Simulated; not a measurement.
Input

```yaml
crystal:
  lattice:
    - [-2.0287155323, 2.0287155323, 2.0287155323]
    - [2.0287155323, -2.0287155323, 2.0287155323]
    - [2.0287155323, 2.0287155323, -2.0287155323]
  atoms:
    - { symbol: Na, position: [0.0, 0.0, 0.0] }
hamiltonian:
  xc: lda
  pseudopotentials:
    kind: paw
    paw:
      Na: "pseudopotentials/Na.paw"
basis:
  ecutwfc: 420
  fft_grid_basis: typed
kpoints:
  mp_grid: { grid: [11, 11, 11], shift: [0, 0, 0] }
magnetization:
  spin_polarized: false
scf:
  occupations: { method: methfessel_paxton, width: 0.1 }
  lower_state_search: "off"
output:
  stress: true
```

and its output:

```
Warning: the record states the generating functional pbe (its physics header spells it `PBE`), which answers neither for hamiltonian.xc's functional nor for the lda family's — results may be inconsistent (PPs are generated against a specific XC)
Engine: dft, x86_64-unknown-linux-gnu
Pseudopotentials: kind: paw
Pseudopotential: Na, paw, valence charge 9, recommended cutoff 420 eV (normal) 
Functional definition: SPW92
  exchange = slater_x
  correlation = pw_c
Crystal: 1 atoms, lattice volume = 33.398 Å³
Basis set: ecut = 420 eV, 627 PW (Γ)
Bands: 9, of which v1, the nominal top of the filled ones, is band 5 counted from 1 (4 counted from 0)
Symmetry: 48 space group operations
Space group: Im-3m (ITA 229), of the structure as read, at distance tolerance 3.2e-5 Å
k-points: 56 of 1331
Non-local potential: Na, projectors of the file, l = 0: 3, l = 1: 2, l = 2: 1
PAW form: soft (Blöchl's): semilocal exchange-correlation on the pseudo side does not see the compensation charge
PAW frozen core: Na, regenerated for the run's functional, and the local potential with it (the file was generated under x = pbe(κ = 0.804, μ = 0.2195149727645171), c = pbe(β = 0.06672455060314922))
PAW one-centre angular grid: Na, 110 points (default); XC on 64 Gauss nodes
Initial density: superposition of atomic densities (neutral atoms: chi_scale 0, normalization atom), corrected by the library's trained network
Initial wavefunctions: pseudopotential atomic-orbital guess
Functional: x = slater, c = lda
SCF iter   1: F=—  HF=-1466.614433 eV  |F-HF|=—  |Δ(HF+E_count)|=         —  Δρ=5.61e-3  dr2=4.29e-3  ethr=1.77e-3  ⟨swp⟩=4.9  Hψ=3257  notcnv=0
SCF iter   2: F=—  HF=-1466.610795 eV  |F-HF|=—  |Δ(HF+E_count)|=   3.64e-3  S|Δr|=    0.00e0  Δρ=7.31e-4  dr2=8.13e-5  ethr=4.76e-5  ⟨swp⟩=2.0  Hψ=1180  notcnv=0
SCF iter   3: F=—  HF=-1466.610788 eV  |F-HF|=—  |Δ(HF+E_count)|=   6.84e-6  S|Δr|=    0.00e0  Δρ=1.23e-4  dr2=6.03e-6  ethr=9.04e-7  ⟨swp⟩=2.1  Hψ=704  notcnv=0  defer=1
SCF iter   4: F=-1466.610794 eV  HF=-1466.610794 eV  |F-HF|=2.57e-8  |Δ(HF+E_count)|=   5.86e-6  S|Δr|=    0.00e0  Δρ=1.32e-5  dr2=2.61e-8  ethr=1.11e-9  ⟨swp⟩=3.3  Hψ=1741  notcnv=0
SCF 1 converged in 4 iterations: F = -1466.610794 eV  dr2 = 2.61e-8
SCF converged after 4 iterations
Stability not checked: this state was not tested for a lower state beside it, because cold or Methfessel-Paxton smearing, or corrected tetrahedra, fill the levels in a way that the test cannot read (fill_not_monotonic; see scf.lower_state_search)
Free energy (F): -1466.610794 eV
Harris-Foulkes:  -1466.610794 eV  (|F-HF|=2.57e-8)
Internal energy: -1466.610392 eV  (E = F + TS)
E sigma→0 (E₀):  -1466.610693 eV
Entropy (-TS):   -0.000402 eV (-0.402 meV/atom)
Fermi energy:    2.032835 eV
--- Per-component energies (eV) ---
  E_band       = -237.412068
  E_kinetic    = 120.236698
  E_local      = -1411.728414  (includes V_loc(G=0)·N_el)
  E_nonlocal   = 116.666776
  E_hartree    = 513.282005
  E_xc         = -37.460586
  E_vxc        = -48.742502  (∫ρ·V_xc dr)
  E_paw        = -244.670792  (= ΣΔE_a)
  E_vpaw       = -40.413230  (= ΣTr[D̂ρ^β])
  E_aug_tail   = -0.000012  (compensation charges beyond the density's cutoff)
  E_ewald      = -523.076957
  E_core_change = 0.140890  (= ΣΔE_core)
  E_smearing   = -0.000402  (= −TS)
  E_closure    = -0.000000  (closes the sum)
  Σ components = -1466.610794   (vs F -1466.610794, Δ=0.00e0)
--- Stress (GPa, compression-positive) ---
       -0.041905       0.000000       0.000000
        0.000000      -0.041905       0.000000
       -0.000000       0.000000      -0.041905
  P = ⅓ Tr σ = -0.0419 GPa (-0.419 kbar)
```

Command:

```sh
dft run input.yaml --threads 2 --pin off --max-ram 5120MiB --backend cpu --events-out ev --progress --plain --runs-dir out
```

On 2 threads of AMD EPYC 9R45 (Zen 5) (shared host) this took about 0.21 s of wall time and 0.31 s of CPU time, with 0.31 GiB at the peak.
